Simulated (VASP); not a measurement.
Write the native input for VASP 6.6.1 that does the following.

```yaml
Task: single point
Functional: PBE
Potentials_or_basis: VASP PAW PBE potentials, release 64 (Ga_d, In_d, As)
Cutoff: 520 eV
k_mesh: 8 × 8 × 8
Occupations: fermi-dirac, width 0.02 eV
Spin: no spin polarisation
Dipole_correction: no
Further_INCAR_settings: ALGO = Fast; EDIFF = 1e-06; NBANDS = 26
```

The structure of InGaAs2 lies in POSCAR:

```
InGaAs2
1.0
    2.1542855493      1.2437773417      6.8182496339
   -2.1542855493      1.2437773417      6.8182496339
    0.0000000000     -2.4875546837      6.8182496338
Ga In As
1 1 2
Direct
    1.0001569942      0.0001569942      0.0001569942
    0.5007578252      0.5007578252      0.5007578252
    0.3699911007      0.3699911007      0.3699911007
    0.8790940799      0.8790940799      0.8790940799
```

The cell was built by a generator and needn't be a form met in nature.

The cell isn't the ideal one: biaxial_xy strain +3.4%.

The input as run:

INCAR

```
PREC = Accurate
ENCUT = 520
EDIFF = 1E-6
ISMEAR = -1
SIGMA = 0.02
LREAL = F
LASPH = T
NELM = 100
ALGO = Fast
ISIF = 2
LWAVE = F
LCHARG = F
GGA = PE
NBANDS = 26
```

KPOINTS

```
Automatic mesh
0
Gamma
  8 8 8
```

Potentials or basis: VASP PAW PBE potentials, release 64 (Ga_d, In_d, As).

Run with:

```sh
$ cat potpaw_PBE.64/Ga_d/POTCAR potpaw_PBE.64/In_d/POTCAR potpaw_PBE.64/As/POTCAR > POTCAR
$ mpirun -np 1 vasp_std > vasp.out
```

Results of the run:

* Pressure: -1.2 GPa
* Largest force: 0.071 eV/Å
* Band gap on the k mesh: 0.07 eV, direct

Caveat: spin-orbit coupling is left out, which moves the levels of the heavy elements.

Run time: 6.5 min on 1 thread of Intel(R) Xeon(R) Platinum 8488C (Sapphire Rapids), with other jobs on the host, peak memory 0.52 GiB.
